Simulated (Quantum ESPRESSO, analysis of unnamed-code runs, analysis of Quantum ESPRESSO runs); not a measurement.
# Li on a Zn site in ZnO: charge-transition level against experiment (Quantum ESPRESSO), part 3 of 4

Aim: the charge-transition level of the Li on a Zn site in ZnO, to be set beside the measurement. Set-up: LDA, GBRV 1.5 LDA, 32-site cell, LDA lattice, k: the single point 1/4 1/4 1/4 then 2x2x2 shifted, started with the impurity moved along one bond, dielectric constants 3.7 and 8.5 (handbook). The model is a cell of 32 host atoms with 1 Zn taken out and 1 Li put in. The level is the Fermi energy at which two charge states have equal formation energy, after a correction for the images of the charge. A local or semilocal functional is the cheapest first rung.

Quantum ESPRESSO 7.5; LDA, GBRV 1.5 LDA, 32-site cell, LDA lattice, k: the single point 1/4 1/4 1/4 then 2x2x2 shifted, started with the impurity moved along one bond, dielectric constants 3.7 and 8.5 (handbook).

So far: Set-up; Relaxation, charge 0; Single point, charge 0.

**4. Relaxation, charge −1**

Level of this step: Quantum ESPRESSO plane-wave DFT, LDA, GBRV 1.5 LDA potentials; relaxation of all atoms of a defect supercell (Quantum ESPRESSO).

The input, pw.in:

```
&CONTROL
  calculation = 'relax'
  prefix = 'pwscf'
  outdir = './tmp'
  pseudo_dir = './pseudo'
  tprnfor = .true.
  disk_io = 'low'
  nstep = 70
  forc_conv_thr = 0.00078
  etot_conv_thr = 0.0001
/
&SYSTEM
  ibrav = 0
  nat = 32
  ntyp = 3
  ecutwfc = 45
  ecutrho = 360
  nbnd = 204
  occupations = 'smearing'
  smearing = 'fd'
  degauss = 0.00073499
  tot_charge = -1
  nosym = .true.
/
&ELECTRONS
  conv_thr = 3d-08
  electron_maxstep = 100
  mixing_beta = 0.5
/
&IONS
  ion_dynamics = 'bfgs'
/
ATOMIC_SPECIES
Zn    65.3800 zn_lda_v1.uspp.F.UPF
O     15.9990 o_lda_v1.2.uspp.F.UPF
Li     6.9400 li_lda_v1.4.uspp.F.UPF
CELL_PARAMETERS angstrom
   6.3788936390    0.0000000000    0.0000000000
  -3.1894468195    5.5242839950    0.0000000000
   0.0000000000    0.0000000000   10.3127043002
ATOMIC_POSITIONS crystal
Zn     0.1654749755    0.3332686550    0.2483461532
Zn     0.3324588795    0.1658165838   -0.0017168059
[... 1 atom line left out ...]
O      0.1669347712    0.3305594478    0.4386465331
Zn     0.1691486333    0.3367520545    0.7505707375
[... 3 atom lines left out ...]
Zn     0.1635794036    0.8325081224    0.2510580257
[... 2 atom lines left out ...]
O      0.1686422970    0.8333079128    0.4408567115
Zn     0.1666350074    0.8302022978    0.7499289613
Li     0.3357446382    0.6655723185    0.4761678973
O      0.3358483806    0.6700929601    0.7083681870
[... 6 atom lines left out ...]
Zn     0.8304604177    0.1648214911    0.4989949869
[... 2 atom lines left out ...]
Zn     0.6651962676    0.8350244572    0.2492052191
[... 2 atom lines left out ...]
O      0.6682839416    0.8318847306    0.4403874006
Zn     0.6668894002    0.8349608273    0.7518410632
Zn     0.8328569206    0.6688964186    0.4989791263
[... 1 atom line left out ...]
O      0.6695784892    0.8330799290    0.9388987398
K_POINTS crystal
1
0.25 0.25 0.25 1.0
```

Command:

```console
> OMP_NUM_THREADS=1 mpirun -n 4 pw.x -in pw.in > pw.out
```

Output:

```text
[banner, memory and clock lines left out]
          URL

     one sub-group per band group will be used

     bravais-lattice index     =            0
     lattice parameter (alat)  =      12.0544  a.u.
     unit-cell volume          =    2452.3956 (a.u.)^3
     number of atoms/cell      =           32
     number of atomic types    =            3
     number of electrons       =       400.00
     number of Kohn-Sham states=          204
     kinetic-energy cutoff     =      45.0000  Ry
     charge density cutoff     =     360.0000  Ry
     scf convergence threshold =      3.0E-08
     mixing beta               =       0.5000
     number of iterations used =            8  plain     mixing
     energy convergence thresh.=      1.0E-04
     force convergence thresh. =      7.8E-04
     Exchange-correlation=  SLA  PZ   NOGX NOGC
                           (   1   1   0   0   0   0   0)
     nstep                     =           70

     celldm(1)=  12.054362  celldm(2)=   0.000000  celldm(3)=   0.000000
     celldm(4)=   0.000000  celldm(5)=   0.000000  celldm(6)=   0.000000

     crystal axes: (cart. coord. in units of alat)
               a(1) = (   1.000000   0.000000   0.000000 )
               a(2) = (  -0.500000   0.866025   0.000000 )
               a(3) = (   0.000000   0.000000   1.616692 )

     reciprocal axes: (cart. coord. in units 2 pi/alat)
               b(1) = (  1.000000  0.577350 -0.000000 )
               b(2) = (  0.000000  1.154701  0.000000 )
               b(3) = (  0.000000 -0.000000  0.618547 )

     PseudoPot. # 1 for Zn read from file:
     zn_lda_v1.uspp.F.UPF
     Pseudo is Ultrasoft, Zval = 20.0
     Generated by new atomic code, or converted to UPF format
     Using radial grid of  943 points,  6 beta functions with:
                l(1) =   0
                l(2) =   0
                l(3) =   1
                l(4) =   1
                l(5) =   2
                l(6) =   2
     Q(r) pseudized with  8 coefficients,  rinner =    1.100   1.100   1.100
                                                       1.100   1.100

     PseudoPot. # 2 for O  read from file:
     o_lda_v1.2.uspp.F.UPF
     Pseudo is Ultrasoft + core correction, Zval =  6.0
     Generated by new atomic code, or converted to UPF format
     Using radial grid of  737 points,  5 beta functions with:
                l(1) =   0
                l(2) =   0
                l(3) =   1
                l(4) =   1
                l(5) =   2
     Q(r) pseudized with  8 coefficients,  rinner =    0.900   0.900   0.900
                                                       0.900   0.900

     PseudoPot. # 3 for Li read from file:
     li_lda_v1.4.uspp.F.UPF
     Pseudo is Ultrasoft, Zval =  3.0
     Generated by new atomic code, or converted to UPF format
     Using radial grid of  751 points,  5 beta functions with:
                l(1) =   0
                l(2) =   0
                l(3) =   0
                l(4) =   1
                l(5) =   1
     Q(r) pseudized with 10 coefficients,  rinner =    1.150   1.150   1.150

     atomic species   valence    mass     pseudopotential
     Zn               20.00    65.38000     Zn( 1.00)
     O                 6.00    15.99900     O ( 1.00)
     Li                3.00     6.94000     Li( 1.00)

     No symmetry found

   Cartesian axes

     site n.     atom                  positions (alat units)
         1        Zn     tau(   1) = (  -0.0011594   0.2886191   0.4014992  )
         2        Zn     tau(   2) = (   0.2495506   0.1436014  -0.0027755  )
         3        O      tau(   3) = (   0.2502196   0.1452381   0.3091275  )
         4        O      tau(   4) = (   0.0016550   0.2862729   0.7091562  )
         5        Zn     tau(   5) = (   0.0007726   0.2916358   1.2134415  )
         6        Zn     tau(   6) = (   0.2481308   0.1439684   0.8060947  )
         7        O      tau(   7) = (   0.2471007   0.1446656   1.1133306  )
         8        O      tau(   8) = (   0.0008545   0.2915495   1.5177355  )
         9        Zn     tau(   9) = (  -0.2526747   0.7209732   0.4058834  )
        10        Zn     tau(  10) = (   0.0004604   0.5778331  -0.0028247  )
        11        O      tau(  11) = (   0.0009746   0.5770493   0.3031676  )
        12        O      tau(  12) = (  -0.2480117   0.7216658   0.7127294  )
        13        Zn     tau(  13) = (  -0.2484661   0.7189763   1.2124039  )
        14        Li     tau(  14) = (   0.0029585   0.5764025   0.7698167  )
        15        O      tau(  15) = (   0.0008019   0.5803175   1.1452130  )
        16        O      tau(  16) = (  -0.2491158   0.7187165   1.5181823  )
        17        Zn     tau(  17) = (   0.5010785   0.2911714   0.4059724  )
        18        Zn     tau(  18) = (   0.7525855   0.1452779  -0.0012650  )
        19        O      tau(  19) = (   0.7503492   0.1440909   0.3092384  )
        20        O      tau(  20) = (   0.4999523   0.2861605   0.7121773  )
        21        Zn     tau(  21) = (   0.5021355   0.2900920   1.2109513  )
        22        Zn     tau(  22) = (   0.7480497   0.1427396   0.8067210  )
        23        O      tau(  23) = (   0.7520217   0.1445225   1.1120888  )
        24        O      tau(  24) = (   0.5016671   0.2908655   1.5201523  )
        25        Zn     tau(  25) = (   0.2476840   0.7231524   0.4028880  )
        26        Zn     tau(  26) = (   0.4979461   0.5754319  -0.0011511  )
        27        O      tau(  27) = (   0.4976694   0.5793139   0.3053956  )
        28        O      tau(  28) = (   0.2523416   0.7204333   0.7119706  )
        29        Zn     tau(  29) = (   0.2494090   0.7230973   1.2154952  )
        30        Zn     tau(  30) = (   0.4984087   0.5792813   0.8066954  )
        31        O      tau(  31) = (   0.4971120   0.5761855   1.1148432  )
        32        O      tau(  32) = (   0.2530385   0.7214684   1.5179098  )

     number of k points=     1  Fermi-Dirac smearing, width (Ry)=  0.0007
                       cart. coord. in units 2pi/alat
        k(    1) = (   0.2500000   0.4330127   0.1546368), wk =   2.0000000

     Dense  grid:   282891 G-vectors     FFT dimensions: (  75,  75, 120)

     Smooth grid:    99983 G-vectors     FFT dimensions: (  54,  54,  90)

     Check: negative core charge=   -0.000002

     Initial potential from superposition of free atoms

     starting charge     398.5476, renormalised to     400.0000
     Starting wfcs are  264 randomized atomic wfcs

     Self-consistent Calculation

     iteration #  1     ecut=    45.00 Ry     beta= 0.50
     Davidson diagonalization with overlap
[...]
atom    4 type  2   force =     0.00012924   -0.00020854   -0.00056198
     atom    5 type  1   force =    -0.00001738    0.00031017    0.00014118
     atom    6 type  1   force =     0.00024406    0.00027155   -0.00017003
     atom    7 type  2   force =    -0.00011243    0.00000723    0.00002538
     atom    8 type  2   force =     0.00016482   -0.00013179   -0.00002146
     atom    9 type  1   force =    -0.00005573   -0.00010249    0.00026657
     atom   10 type  1   force =    -0.00009448    0.00005763    0.00041450
     atom   11 type  2   force =    -0.00006503    0.00002379   -0.00072057
     atom   12 type  2   force =     0.00019077   -0.00006723   -0.00049382
     atom   13 type  1   force =    -0.00000588    0.00014202    0.00022968
     atom   14 type  3   force =    -0.00034162    0.00003150   -0.00007676
     atom   15 type  2   force =    -0.00024586   -0.00009739   -0.00010153
     atom   16 type  2   force =     0.00003338    0.00002570    0.00021389
[...]
Total force =     0.002765     Total SCF correction =     0.000053
     Energy error            =      1.7E-05 Ry
     Gradient error          =      1.2E-03 Ry/Bohr

     number of scf cycles    =  17
     number of bfgs steps    =  16

     energy             old  =   -7450.1029668851 Ry
     energy             new  =   -7450.1029840881 Ry

     CASE: energy            _new < energy            _old

     new trust radius        =       0.0046099663 bohr
     new conv_thr            =       0.0000000003 Ry

ATOMIC_POSITIONS (crystal)
Zn               0.1671655988        0.3385352815        0.2557886234
Zn               0.3343346477        0.1647444233       -0.0006143053
O                0.3318676888        0.1675184756        0.1888827510
O                0.1716305289        0.3366690047        0.4412229386
Zn               0.1681264641        0.3398581094        0.7446333783
Zn               0.3311290197        0.1634507119        0.4971358125
O                0.3332013452        0.1679099527        0.6899914288
O                0.1679470352        0.3320609015        0.9379336206
Zn               0.1660697654        0.8341367958        0.2553989312
Zn               0.3354902735        0.6653832325       -0.0024496688
O                0.3323400137        0.6682332303        0.1867529952
O                0.1682936850        0.8314546698        0.4412008222
Zn               0.1673785670        0.8329019868        0.7449799830
Li               0.3326711637        0.6677585377        0.5023829103
O                0.3325805352        0.6682700111        0.6902463830
O                0.1675240541        0.8329590688        0.9380862664
[...]
NEW-OLD atomic charge density approx. for the potential

     Check: negative core charge=   -0.000002

     Self-consistent Calculation

     iteration #  1     ecut=    45.00 Ry     beta= 0.50
     Davidson diagonalization with overlap
     ethr =  1.00E-06,  avg # of iterations =  3.0

     Threshold (ethr) on eigenvalues was too large:
     Diagonalizing with lowered threshold

     Davidson diagonalization with overlap
     ethr =  8.26E-10,  avg # of iterations =  5.0

     total energy              =   -7450.10299478 Ry
     estimated scf accuracy    <       0.00000517 Ry

     iteration #  2     ecut=    45.00 Ry     beta= 0.50
     Davidson diagonalization with overlap
     ethr =  1.29E-09,  avg # of iterations =  2.0

     total energy              =   -7450.10299528 Ry
     estimated scf accuracy    <       0.00000077 Ry

     iteration #  3     ecut=    45.00 Ry     beta= 0.50
     Davidson diagonalization with overlap
     ethr =  1.93E-10,  avg # of iterations =  3.0

     total energy              =   -7450.10299541 Ry
     estimated scf accuracy    <       0.00000029 Ry

     iteration #  4     ecut=    45.00 Ry     beta= 0.50
     Davidson diagonalization with overlap
     ethr =  7.17E-11,  avg # of iterations =  3.0

     total energy              =   -7450.10299546 Ry
     estimated scf accuracy    <       0.00000001 Ry

     iteration #  5     ecut=    45.00 Ry     beta= 0.50
     Davidson diagonalization with overlap
     ethr =  3.43E-12,  avg # of iterations =  2.0

     total energy              =   -7450.10299546 Ry
     estimated scf accuracy    <          3.7E-09 Ry

     iteration #  6     ecut=    45.00 Ry     beta= 0.50
     Davidson diagonalization with overlap
     ethr =  9.32E-13,  avg # of iterations =  2.0

     total energy              =   -7450.10299546 Ry
     estimated scf accuracy    <          3.1E-10 Ry

     iteration #  7     ecut=    45.00 Ry     beta= 0.50
     Davidson diagonalization with overlap
     ethr =  1.00E-13,  avg # of iterations =  2.0

     End of self-consistent calculation

          k = 0.2500 0.4330 0.1546 ( 12509 PWs)   bands (ev):

  -114.2570-114.2554-114.2542-114.2165-114.2094-114.1743-114.0747-114.0671
  -114.0650-114.0285-114.0277-114.0267-113.8594-113.8233-113.8219 -68.9230
[...]
4.0306   4.0393   4.0612   4.0729   4.0983   4.1085   4.1524   4.1659
     4.1963   4.2196   4.2640   4.2849   4.3184   4.3300   4.3702   4.4201
     4.6480   4.6781   4.6914   4.7571   4.7740   4.8397   4.9210   5.1408
     5.2916   5.4186   5.4755   5.5191   5.6020   5.6711   5.7219   5.9061
     6.0821   6.2212   6.2547   6.3633   6.3767   6.4151   6.4402   6.5563
     6.6337   6.6486   6.7458   6.8311   6.8749   6.9213   6.9783   7.1164
     7.1920   7.3076   7.3196   7.3740   7.4529   7.5332   7.5666   7.6210
     7.7310   7.7844   7.7986   7.8602   7.8864   7.9478   8.1763   8.2719
    11.7329  12.6641  13.0690  13.1654

     the Fermi energy is     9.2772 ev

!    total energy              =   -7450.10299546 Ry
     estimated scf accuracy    <          2.3E-11 Ry
     smearing contrib. (-TS)   =       0.00000000 Ry
     internal energy E=F+TS    =   -7450.10299546 Ry

     The total energy is F=E-TS. E is the sum of the following terms:
     one-electron contribution =   -6129.57141055 Ry
     hartree contribution      =    3227.69417837 Ry
     xc contribution           =    -744.00060101 Ry
     ewald contribution        =   -3804.22516226 Ry

     convergence has been achieved in   7 iterations

     Forces acting on atoms (cartesian axes, Ry/au):

[...]
atom   25 type  1   force =    -0.00025633   -0.00024970    0.00031774
     atom   26 type  1   force =     0.00011183    0.00049815    0.00050161
     atom   27 type  2   force =    -0.00007472   -0.00006933   -0.00001567
     atom   28 type  2   force =     0.00031151    0.00015785   -0.00056263
     atom   29 type  1   force =    -0.00034400   -0.00004603    0.00022028
     atom   30 type  1   force =     0.00024938   -0.00004395   -0.00009578
     atom   31 type  2   force =     0.00000551    0.00036298   -0.00005213
     atom   32 type  2   force =     0.00001747   -0.00004751    0.00002439

     Total force =     0.002210     Total SCF correction =     0.000034
     Energy error            =      1.1E-05 Ry
     Gradient error          =      6.2E-04 Ry/Bohr

     bfgs converged in  18 scf cycles and  17 bfgs steps
     (criteria: energy <  1.0E-04 Ry, force <  7.8E-04 Ry/Bohr)

     End of BFGS Geometry Optimization

     Final energy             =   -7450.1029954580 Ry

     File ./tmp/pwscf.bfgs deleted, as requested
Begin final coordinates

ATOMIC_POSITIONS (crystal)
[...]
Zn               0.6620506862        0.8334795857        0.2557063891
Zn               0.8356211027        0.6661192417       -0.0006593907
O                0.8326712804        0.6682766138        0.1888678275
O                0.6632796805        0.8283765414        0.4411725191
Zn               0.6609597481        0.8327436946        0.7446694930
Zn               0.8360181098        0.6684261320        0.4970859852
O                0.8325035726        0.6672399111        0.6899743506
O                0.6689966198        0.8332502098        0.9379436327
End final coordinates
```

Step by step:

```tsv
step	energy less that of the first step (eV)
0	0.0000
1	-0.1641
2	-0.2435
3	-0.2831
4	-0.3173
5	-0.3514
6	-0.3894
7	-0.4070
8	-0.4170
9	-0.4199
10	-0.4219
11	-0.4233
12	-0.4240
13	-0.4248
14	-0.4253
15	-0.4256
16	-0.4258
17	-0.4260
```

The atoms that moved most (Å):

```tsv
atom	dx	dy	dz	length
Li14	-0.027	0.012	0.270	0.272
O15	-0.015	-0.010	-0.187	0.188
Zn1	-0.006	0.029	0.077	0.082
Zn29	-0.031	-0.012	-0.074	0.081
Zn25	-0.015	-0.009	0.067	0.069
Zn5	-0.016	0.017	-0.061	0.066
Zn22	0.059	-0.017	-0.021	0.065
Zn13	-0.004	0.015	-0.051	0.053
```

Final coordinates:

```xyz
32
Lattice="6.3789 0.0000 0.0000 -3.1894 5.5243 0.0000 0.0000 0.0000 10.3127" Properties=species:S:1:pos:R:3 pbc="T T T"
Zn   -0.0134    1.8702    2.6379
Zn    1.6072    0.9101   -0.0063
O     1.5827    0.9254    1.9479
O     0.0210    1.8599    4.5502
Zn   -0.0115    1.8775    7.6792
Zn    1.5909    0.9029    5.1268
O     1.5899    0.9276    7.1157
O     0.0122    1.8344    9.6726
Zn   -1.6011    4.6080    2.6339
Zn    0.0179    3.6758   -0.0253
O    -0.0113    3.6915    1.9259
O    -1.5784    4.5932    4.5500
Zn   -1.5888    4.6012    7.6828
Li   -0.0077    3.6889    5.1809
O    -0.0099    3.6917    7.1183
O    -1.5881    4.6015    9.6742
Zn    3.1755    1.8495    2.5902
Zn    4.8087    0.9114   -0.0048
O     4.7816    0.9248    1.9499
O     3.2059    1.8307    4.5410
Zn    3.1792    1.8492    7.7085
Zn    4.8302    0.8935    5.1247
O     4.7797    0.9266    7.1141
O     3.2009    1.8368    9.6840
Zn    1.5648    4.6044    2.6370
Zn    3.2058    3.6798   -0.0068
O     3.1801    3.6917    1.9477
O     1.5889    4.5762    4.5497
Zn    1.5602    4.6003    7.6796
Zn    3.2010    3.6926    5.1263
O     3.1823    3.6860    7.1155
O     1.6099    4.6031    9.6727
```

Neighbours of Li14 at the end:

```tsv
atom	distance (Å)
O12	1.919
O28	1.933
O4	1.935
O15	1.937
Zn5	3.086
Zn29	3.087
Zn13	3.097
Zn1	3.126
Zn25	3.128
Zn9	3.142
Zn6	3.167
Zn30	3.171
```

First to last step the energy falls by 0.426 eV; the largest move, 0.27 Å, is that of Li14.

[end of part 3 of 4]

[Logs are printed without paths, hosts, clocks, repeated set-up lines and the standing remarks that a program may print on its own settings, such as how far it seeks lower states.]

[Hosts, paths, dates, database ids (printed as entryN), source tags and the programs' standing remarks are cut or masked in the printed files.]

[For some hosts the program warned that the k-mesh of the response run may be too coarse for force constants and the static dielectric constant; such warnings are not shown here.]
